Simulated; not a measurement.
# Stretching the linear Bi chain

Does stretching change the magnetism or the channel count of the linear Bi chain?

Method: DFT LDA, plane waves, PAW; relaxation of a chain's period, in the first sound run; inputs show where later runs differ.

### Step 1. Starting point

The cell holds 1 atom: 1 Bi. Cell: a = 7.500 Å, b = 7.500 Å, c = 2.753 Å, α = 90.0°, β = 90.0°, γ = 90.0°. Vacuum lies along a and b. The structure's axis is c.

### Step 2. Relaxing the period

Band widths follow the bond lengths, so the chain is relaxed first. The atoms and the third cell vector are free; the box across stays fixed as vacuum. Moments are seeded so that a magnetic state can form if it lies lower. A Fermi-Dirac smearing is set since the result may be a metal. The pressure printed is a third of the stress's trace over the whole box, vacuum included; only the stress along the axis is relaxed.

File input.yaml:

```yaml
crystal:
  lattice:
    - [7.5, 0.0, 0.0]
    - [0.0, 7.5, 0.0]
    - [0.0, 0.0, 2.7528]
  atoms:
    - { symbol: Bi, position: [0.5, 0.5, 0.0], spin: 0.5 }
magnetization:
  spin_polarized: true
kpoints:
  mp_grid: { grid: [1, 1, 30] }
scf:
  occupations: { method: fermi_dirac, width: 0.05 }
hamiltonian:
  xc: lda
relax:
  cell: { fix: [a, b, alpha, beta, gamma] }
  max_steps: 60
```

The run is started by

```sh
dft run input.yaml --threads 4 --pin off --max-ram 8192MiB --backend cpu --events-out ev --progress --plain --runs-dir out
```

Numbers of over 12 decimals in the logs are rounded to 6 here.

What it wrote:

```text
Engine: dft, aarch64-unknown-linux-gnu
Pseudopotentials: kind: paw
Pseudopotential: Bi, paw, valence charge 15, recommended cutoff 420 eV (normal), Bi.paw
Functional definition: SPW92
  exchange = slater_x
  correlation = pw_c
Crystal: 1 atoms, lattice volume = 154.845 Å³
Basis set: ecut = 420 eV, 3089 PW (Γ)
Bands: 12, of which v1, the nominal top of the filled ones, is band 8 counted from 1 (7 counted from 0)
Symmetry: 16 space group operations
Space group: P4/mmm (ITA 123), of the structure as read, at distance tolerance 5.4e-5 Å
Magnetic group: BNS 123.339 (UNI 999), of the structure as read, at distance tolerance 5.4e-5 Å
k-points: 16 of 30
Non-local potential: Bi, projectors of the file, l = 0: 2, l = 1: 2, l = 2: 2, l = 3: 2
PAW form: soft (Blöchl's): semilocal exchange-correlation on the pseudo side does not see the compensation charge
PAW frozen core: Bi, regenerated for the run's functional, and the local potential with it (the file was generated under x = pbe(κ = 0.804, μ = 0.219515), c = pbe(β = 0.066725))
PAW one-centre angular grid: Bi, 590 points (default); XC on 64 Gauss nodes
Initial density: superposition of atomic densities (neutral atoms: chi_scale 0, normalization atom)
Starting moments: Σ|m| = 0.5 μB on 1 of 1 site
Initial wavefunctions: pseudopotential atomic-orbital guess
Functional: x = slater, c = lda
iter 1 solved again at ethr=6.58e-4 eV; its pass at ethr=3.10e-3 eV (dr2=9.87e-2 eV) is discarded
SCF iter   1: F=—  HF=-12084.405828 eV  |F-HF|=—  |Δ(HF+E_count)|=         —  Δρ=9.52e-3 (↑9.52e-3 ↓8.03e-3)  dr2=1.01e-1  dr2_m=9.77e-2  M=0.017 μB ∫|m|=0.019 μB  β_m=0.30  ethr=6.58e-4  ⟨swp⟩=1.2  Hψ=3261  notcnv=0
preconditioner: auto → none  [insulator: Δε(μ)=0.266 eV  Ē_g=7.134 eV  σ=0.050 eV  W_gap=0.87  n_scr=12 (ndim 8)  ℏωp=5.5 eV  f_vac=0.612  D(μ)=0.38/eV (n_scr^D=0)  ε∞_Penn≈1.6]
SCF iter   2: F=—  HF=-12084.387736 eV  |F-HF|=—  |Δ(HF+E_count)|=   1.81e-2  Δρ=6.57e-3 (↑6.57e-3 ↓5.60e-3)  dr2=3.44e-2  dr2_m=4.86e-2  M=0.011 μB ∫|m|=0.013 μB  β_m=0.30  ethr=6.58e-4  ⟨swp⟩=1.8  Hψ=429  notcnv=0
SCF iter   3: F=—  HF=-12084.380378 eV  |F-HF|=—  |Δ(HF+E_count)|=   7.36e-3  Δρ=4.17e-3 (↑4.17e-3 ↓4.09e-3)  dr2=4.18e-4  dr2_m=2.41e-2  M=0.007 μB ∫|m|=0.009 μB  β_m=0.30  ethr=2.29e-4  ⟨swp⟩=2.7  Hψ=657  notcnv=0
SCF iter   4: F=—  HF=-12084.383753 eV  |F-HF|=—  |Δ(HF+E_count)|=   3.37e-3  Δρ=2.91e-3 (↑2.90e-3 ↓2.91e-3)  dr2=8.26e-5  dr2_m=1.20e-2  M=0.005 μB ∫|m|=0.006 μB  β_m=0.30  ethr=2.78e-6  ⟨swp⟩=2.2  Hψ=603  notcnv=0
SCF iter   5: F=—  HF=-12084.385423 eV  |F-HF|=—  |Δ(HF+E_count)|=   1.67e-3  Δρ=2.06e-3 (↑2.03e-3 ↓2.06e-3)  dr2=4.35e-6  dr2_m=5.93e-3  M=0.004 μB ∫|m|=0.005 μB  β_m=0.30  ethr=5.51e-7  ⟨swp⟩=2.1  Hψ=487  notcnv=0
SCF iter   6: F=—  HF=-12084.386233 eV  |F-HF|=—  |Δ(HF+E_count)|=   8.10e-4  Δρ=1.44e-3 (↑1.44e-3 ↓1.44e-3)  dr2=2.56e-7  dr2_m=2.94e-3  M=0.003 μB ∫|m|=0.003 μB  β_m=0.30  ethr=2.90e-8  ⟨swp⟩=2.8  Hψ=687  notcnv=0
SCF iter   7: F=—  HF=-12084.386637 eV  |F-HF|=—  |Δ(HF+E_count)|=   4.05e-4  Δρ=1.02e-3 (↑1.02e-3 ↓1.01e-3)  dr2=2.89e-8  dr2_m=1.46e-3  M=0.002 μB ∫|m|=0.002 μB  β_m=0.30  ethr=6.67e-10  ⟨swp⟩=5.9  Hψ=1456  notcnv=0
Mixer restart at iter 7: flushing history
spin-set hold released at iteration 7 (site moments contracting): the magnetisation degrees of freedom join the quasi-Newton model from the next iteration; the mixer history was flushed
SCF iter   8: F=—  HF=-12084.386840 eV  |F-HF|=—  |Δ(HF+E_count)|=   2.03e-4  Δρ=7.14e-4 (↑7.14e-4 ↓7.13e-4)  dr2=1.05e-8  dr2_m=7.24e-4  M=0.001 μB ∫|m|=0.002 μB  β_m=0.65  ethr=1.92e-10  ⟨swp⟩=5.8  Hψ=1370  notcnv=0
SCF iter   9: F=—  HF=-12084.387045 eV  |F-HF|=—  |Δ(HF+E_count)|=   2.05e-4  Δρ=6.57e-6 (↑6.51e-6 ↓6.57e-6)  dr2=7.10e-10  dr2_m=6.06e-8  M=0.000 μB ∫|m|=0.000 μB  β_m=0.82  ethr=7.01e-11  ⟨swp⟩=6.2  Hψ=1519  notcnv=0
SCF iter  10: F=—  HF=-12084.387045 eV  |F-HF|=—  |Δ(HF+E_count)|=   7.68e-8  Δρ=1.85e-6 (↑1.85e-6 ↓1.72e-6)  dr2=2.38e-10  dr2_m=4.49e-9  M=0.000 μB ∫|m|=0.000 μB  β_m=0.91  ethr=4.73e-12  ⟨swp⟩=4.3  Hψ=1090  notcnv=0
SCF iter  11: F=-12084.387045 eV  HF=-12084.387045 eV  |F-HF|=4.95e-10  |Δ(HF+E_count)|=   6.29e-9  Δρ=2.70e-7 (↑2.24e-7 ↓2.70e-7)  dr2=4.81e-10  dr2_m=5.95e-12  M=0.000 μB ∫|m|=0.000 μB  ethr=1.59e-12  ⟨swp⟩=3.3  Hψ=933  notcnv=0
WARN: the starting moments were not kept: the SCF closed with an absolute magnetisation of 1.2e-6 μB, where they sum to 0.5 μB in size (1 site). That is at most 0.1 of that sum. Measured as dr2_m measures the in/out step, that magnetisation stands 1.9e-13 eV from none, at or under the dr2_threshold of 1.0e-7 eV: it is no larger than a step whose dr2_m would equal this threshold. The system may hold no moment; this SC [...]
SCF 1 converged in 11 iterations: F = -12084.387045 eV  dr2 = 4.81e-10
  greatest PAW one-centre occupation: 0.988 electrons in one spin orbital (limit 2), on the Bi atom at site 0 (counted from 0), in its partial waves of l = 2
relax step   1: F+E_penalty+E_count = -12084.38704520 eV  Δ(F+E_penalty+E_count) = +0.000e0 eV  max|allowed force component| = 0.000e0 eV/Å  Δτ_max = 0.0000 Å  P = +0.634 GPa  Ω = 154.845 Å³  fix = [a, b, alpha, beta, gamma]  reactions: a +0.257, b +0.257 GPa  (11 SCF iters, dr2 threshold 1.00e-7 eV, accepted)
Crystal: 1 atoms, lattice volume = 158.561 Å³
Basis set: ecut = 420 eV, 3129 PW (Γ)
Initial density: handed on by an earlier stage of this run
Starting moments: Σ|m| = 0.5 μB on 1 of 1 site; this step starts from the density that it was given
Initial wavefunctions: those handed on with the density
iter 1 solved again at ethr=1.27e-5 eV; its pass at ethr=3.10e-3 eV (dr2=1.91e-3 eV) is discarded
SCF iter   1: F=—  HF=-12084.397005 eV  |F-HF|=—  |Δ(HF+E_count)|=         —  Δρ=4.92e-4 (↑3.72e-4 ↓4.92e-4)  dr2=2.08e-3  dr2_m=4.43e-5  M=-0.000 μB ∫|m|=0.001 μB  β_m=0.30  ethr=1.27e-5  ⟨swp⟩=2.1  Hψ=3366  notcnv=0
preconditioner: auto → none  [insulator: Δε(μ)=0.350 eV  Ē_g=7.247 eV  σ=0.050 eV  W_gap=0.94  n_scr=12 (ndim 8)  ℏωp=5.6 eV  f_vac=0.631  D(μ)=0.30/eV (n_scr^D=0)  ε∞_Penn≈1.6]
SCF iter   2: F=—  HF=-12084.396325 eV  |F-HF|=—  |Δ(HF+E_count)|=   6.80e-4  Δρ=2.89e-4 (↑2.25e-4 ↓2.89e-4)  dr2=6.04e-4  dr2_m=2.25e-5  M=-0.000 μB ∫|m|=0.001 μB  β_m=0.48  ethr=1.27e-5  ⟨swp⟩=1.9  Hψ=446  notcnv=0
SCF iter   3: F=—  HF=-12084.396029 eV  |F-HF|=—  |Δ(HF+E_count)|=   2.95e-4  Δρ=4.59e-5 (↑4.59e-5 ↓4.08e-5)  dr2=3.39e-6  dr2_m=1.83e-6  M=-0.000 μB ∫|m|=0.000 μB  β_m=0.54  ethr=4.02e-6  ⟨swp⟩=2.0  Hψ=481  notcnv=0
[...]
preconditioner: auto → none  [insulator: Δε(μ)=0.361 eV  Ē_g=7.050 eV  σ=0.050 eV  W_gap=0.95  n_scr=12 (ndim 8)  ℏωp=5.5 eV  f_vac=0.628  D(μ)=0.28/eV (n_scr^D=0)  ε∞_Penn≈1.6]
SCF iter   2: F=—  HF=-12084.397865 eV  |F-HF|=—  |Δ(HF+E_count)|=   4.11e-5  Δρ=7.48e-5 (↑5.84e-5 ↓7.48e-5)  dr2=3.97e-5  dr2_m=1.56e-6  M=0.000 μB ∫|m|=0.000 μB  β_m=0.49  ethr=7.04e-7  ⟨swp⟩=1.9  Hψ=426  notcnv=0
SCF iter   3: F=—  HF=-12084.397845 eV  |F-HF|=—  |Δ(HF+E_count)|=   2.00e-5  Δρ=1.18e-5 (↑1.18e-5 ↓8.50e-6)  dr2=1.02e-7  dr2_m=1.11e-7  M=0.000 μB ∫|m|=0.000 μB  β_m=0.55  ethr=2.64e-7  ⟨swp⟩=2.0  Hψ=473  notcnv=0
iter 4 did not close the SCF: its close was put off for a magnetic moment that had not settled (scf_convergence_deferred on its scf_iter line)
SCF iter   4: F=-12084.397845 eV  HF=-12084.397845 eV  |F-HF|=3.51e-9  |Δ(HF+E_count)|=   9.49e-8  Δρ=4.62e-6 (↑4.62e-6 ↓2.22e-6)  dr2=1.36e-8  dr2_m=1.37e-8  M=0.000 μB ∫|m|=0.000 μB  β_m=0.68  ethr=6.67e-10  ⟨swp⟩=4.9  Hψ=1363  notcnv=0
iter 5 did not close the SCF: its close was put off for a magnetic moment that had not settled (scf_convergence_deferred on its scf_iter line)
SCF iter   5: F=-12084.397845 eV  HF=-12084.397845 eV  |F-HF|=4.37e-11  |Δ(HF+E_count)|=   6.35e-9  Δρ=3.01e-7 (↑2.49e-7 ↓3.01e-7)  dr2=1.39e-10  dr2_m=8.98e-11  M=0.000 μB ∫|m|=0.000 μB  β_m=0.73  ethr=9.07e-11  ⟨swp⟩=2.2  Hψ=1282  notcnv=0
SCF iter   6: F=-12084.397845 eV  HF=-12084.397845 eV  |F-HF|=5.46e-12  |Δ(HF+E_count)|=  3.64e-11  Δρ=7.71e-8 (↑7.71e-8 ↓6.38e-8)  dr2=1.43e-12  dr2_m=6.70e-12  M=0.000 μB ∫|m|=0.000 μB  ethr=1.00e-12  ⟨swp⟩=1.0  Hψ=1155  notcnv=0
the starting moments were not kept: the SCF closed with an absolute magnetisation of 6.5e-7 μB, where they sum to 0.5 μB in size (1 site). That is at most 0.1 of that sum. Measured as dr2_m measures the in/out step, that magnetisation stands 7.3e-14 eV from none, at or under the dr2_threshold of 1.0e-7 eV: it is no larger than a step whose dr2_m would equal this threshold.
SCF 3 converged in 6 iterations: F = -12084.397845 eV  dr2 = 1.43e-12
relax step   3: F+E_penalty+E_count = -12084.39784496 eV  Δ(F+E_penalty+E_count) = -1.820e-3 eV  max|allowed force component| = 0.000e0 eV/Å  Δτ_max = 0.0000 Å  P = +0.154 GPa  Ω = 157.563 Å³  energy of the carried Pulay correction = -1.165e-4 eV  fix = [a, b, alpha, beta, gamma]  reactions: a +0.258, b +0.258 GPa  (6 SCF iters, dr2 threshold 1.00e-7 eV, accepted)
[...]
relax step   4: F+E_penalty+E_count = -12084.39786859 eV  Δ(F+E_penalty+E_count) = -2.363e-5 eV  max|allowed force component| = 0.000e0 eV/Å  Δτ_max = 0.0000 Å  P = +0.173 GPa  Ω = 157.446 Å³  energy of the carried Pulay correction = -1.115e-4 eV  fix = [a, b, alpha, beta, gamma]  reactions: a +0.257, b +0.257 GPa  (5 SCF iters, dr2 threshold 7.17e-9 eV, accepted)
Initial wavefunctions: pseudopotential atomic-orbital guess (no wavefunctions were taken with the density)
iter 1 solved again at ethr=1.38e-7 eV; its pass at ethr=3.10e-3 eV (dr2=2.08e-5 eV) is discarded
SCF iter   1: F=—  HF=-12084.397640 eV  |F-HF|=—  |Δ(HF+E_count)|=         —  Δρ=3.24e-5 (↑3.24e-5 ↓3.24e-5)  dr2=2.06e-7  dr2_m=1.26e-12  M=0.000 μB ∫|m|=0.000 μB  β_m=0.30  ethr=1.38e-7  ⟨swp⟩=3.9  Hψ=3880  notcnv=0
preconditioner: auto → none  [insulator: Δε(μ)=0.362 eV  Ē_g=7.312 eV  σ=0.050 eV  W_gap=0.95  n_scr=12 (ndim 8)  ℏωp=5.6 eV  f_vac=0.628  D(μ)=0.27/eV (n_scr^D=0)  ε∞_Penn≈1.6]
SCF iter   2: F=—  HF=-12084.397787 eV  |F-HF|=—  |Δ(HF+E_count)|=   1.47e-4  Δρ=2.26e-5 (↑2.26e-5 ↓2.26e-5)  dr2=8.49e-8  dr2_m=6.35e-13  M=0.000 μB ∫|m|=0.000 μB  β_m=0.54  ethr=1.37e-9  ⟨swp⟩=2.6  Hψ=562  notcnv=0
SCF iter   3: F=—  HF=-12084.397961 eV  |F-HF|=—  |Δ(HF+E_count)|=   1.74e-4  Δρ=4.08e-6 (↑4.08e-6 ↓4.08e-6)  dr2=4.42e-9  dr2_m=1.76e-14  M=-0.000 μB ∫|m|=0.000 μB  β_m=0.64  ethr=5.66e-10  ⟨swp⟩=2.7  Hψ=529  notcnv=0
SCF iter   4: F=—  HF=-12084.397969 eV  |F-HF|=—  |Δ(HF+E_count)|=   7.94e-6  Δρ=3.95e-7 (↑3.93e-7 ↓3.95e-7)  dr2=1.86e-10  dr2_m=1.20e-14  M=-0.000 μB ∫|m|=0.000 μB  β_m=0.63  ethr=2.95e-11  ⟨swp⟩=3.3  Hψ=646  notcnv=0
SCF iter   5: F=-12084.397969 eV  HF=-12084.397969 eV  |F-HF|=6.13e-10  |Δ(HF+E_count)|=   7.48e-8  Δρ=3.75e-8 (↑3.75e-8 ↓3.73e-8)  dr2=6.45e-12  dr2_m=2.05e-15  M=-0.000 μB ∫|m|=0.000 μB  ethr=1.00e-12  ⟨swp⟩=5.2  Hψ=1919  notcnv=0
the starting moments were not kept: the SCF closed with an absolute magnetisation of 6.9e-9 μB, where they sum to 0.5 μB in size (1 site). That is at most 0.1 of that sum. Measured as dr2_m measures the in/out step, that magnetisation stands 7.1e-18 eV from none, at or under the dr2_threshold of 1.0e-11 eV: it is no larger than a step whose dr2_m would equal this threshold.
SCF 5 converged in 5 iterations: F = -12084.397969 eV  dr2 = 6.45e-12
relax step   5: F+E_penalty+E_count = -12084.39796900 eV  Δ(F+E_penalty+E_count) = -1.004e-4 eV  max|allowed force component| = 0.000e0 eV/Å  Δτ_max = 0.0000 Å  P = +0.172 GPa  Ω = 157.446 Å³  fix = [a, b, alpha, beta, gamma]  reactions: a +0.257, b +0.257 GPa  stress off target by 1.08e-3 GPa on what of the cell is left free  SCF on the basis re-selected at this cell (its energy is not comparable with the rows above)  (5 SCF iters)
basis re-selected at this cell: Δ(F+E_penalty+E_count) = -1.004e-4 eV, ΔP = -0.001 GPa vs the last step (what re-selecting the basis moved, of the pressure what is left beyond the Pulay correction that the steps carried, after the strain that the cell walked since its last selection, with what the two solves' SCF thresholds leave and, on support functions, any second-order correction that the steps lacked; it is no measure of the basis error at this ecutwfc). This SCF's stress stands 1.08e-3 GPa from its target on what of the cell is left free (relax.cell.stress_tol is 5.00e-2 GPa) and its largest allowed force component is 0.00e0 eV/Å (relax.f_tol is 1.00e-2 eV/Å): [rest of the remark cut]
SCF converged after 5 iterations
Magnetization: -0.0000 μB (7.5000 up, 7.5000 down)
Absolute magnetization: 0.0000 μB (∫|ρ↑−ρ↓|, with the PAW one-centre terms)
Spin contamination: 0.0000 ħ² per cell (⟨S²⟩ above its minimum at these occupations)
Per-site moments (μB) at R_I (Å): [(7.024962727701845e-10, 1.154604)]
Free energy (F): -12084.397969 eV
Harris-Foulkes:  -12084.397969 eV  (|F-HF|=6.13e-10)
Internal energy: -12084.394681 eV  (E = F + TS)
E sigma→0 (E₀):  -12084.396325 eV
Entropy (-TS):   -0.003288 eV (-3.288 meV/atom)
Fermi energy:    -1.576733 eV
--- Per-component energies (eV) ---
  E_band       = -274.173980
  E_kinetic    = 303.199491
  E_local      = -3168.280309  (includes V_loc(G=0)·N_el)
  E_nonlocal   = 563.127781
  E_hartree    = 1229.840138
  E_xc         = -149.040404
  E_vxc        = -142.769112  (∫ρ·V_xc dr)
  E_paw        = -10352.961388  (= ΣΔE_a)
  E_vpaw       = -289.131563  (= ΣTr[D̂ρ^β])
  E_aug_tail   = -0.000530  (compensation charges beyond the density's cutoff)
  E_ewald      = -510.274575
  E_core_change = -0.004885  (= ΣΔE_core)
  E_smearing   = -0.003288  (= −TS)
  E_closure    = 0.000000  (closes the sum)
  Σ components = -12084.397969   (vs F -12084.397969, Δ=0.00e0)
--- Forces (eV/Å), atoms counted from 1 ---
  atom   1  Bi     0.00000000     0.00000000     0.00000000
  max |Σ_I F_I| component: 2.15e-28 eV/Å
--- Stress (GPa, compression-positive) ---
        0.257189       0.000000       0.000000
        0.000000       0.257189       0.000000
        0.000000       0.000000       0.001082
  P = ⅓ Tr σ = 0.1718 GPa (1.718 kbar)
--- Relaxed structure (4 steps of the walk, 4 accepted, 1 SCFs on fresh bases) ---
  F+E_penalty+E_count = -12084.39796900 eV   max|allowed force component| = 0.000e0 eV/Å   (the final SCF, on the basis selected at the relaxed cell)
  cell:  # Å, volume = 157.4460 Å³
    - [7.5, 0.0, 0.0]
    - [0.0, 7.5, 0.0]
    - [0.0, 0.0, 2.799039]
  atoms:
    - { symbol: Bi, position: [0.5, 0.5, 0.0] }
```

It took 4.7 s on 4 threads of Arm Neoverse V2, shared host; peak memory 0.38 GiB.

The steps of the relaxation:

| step | energy less that of the first step (eV) | largest force component (eV/Å) | pressure (GPa) | volume (Å³) |
| --- | --- | --- | --- | --- |
| 1 | 0.0000 | 0.0000 | 0.63 | 154.84 |
| 2 | -0.0090 | 0.0000 | 0.00 | 158.56 |
| 3 | -0.0108 | 0.0000 | 0.15 | 157.56 |
| 4 | -0.0108 | 0.0000 | 0.17 | 157.45 |
| 5* | -0.0109 | 0.0000 | 0.17 | 157.45 |

Relaxation steps marked * repeat the geometry before them on a plane-wave basis chosen anew for their cell, so energy and pressure can jump there.

| cell as run | before | after | change |
| --- | --- | --- | --- |
| c (Å) | 2.753 | 2.799 | +1.7 % |

Final coordinates:

```xyz
1
Lattice="7.5000 0.0000 0.0000 0.0000 7.5000 0.0000 0.0000 0.0000 2.7990" Properties=species:S:1:pos:R:3
Bi    3.7500    3.7500    0.0000
```

Numbers from this step:

```yaml
energy_at_zero_smearing: -12084.3963 eV
cell_length_along_the_wire: 2.799 Å
```

The cell's length comes to 2.799 Å with no moment.

[end of part 1 of 3]

[Logs are printed without paths, hosts, clocks, repeated set-up lines and the standing remarks that a program may print on its own settings, such as how far it seeks lower states.]

[Hosts, paths, dates, database ids (printed as entryN), source tags and the programs' standing remarks are cut or masked in the printed files.]
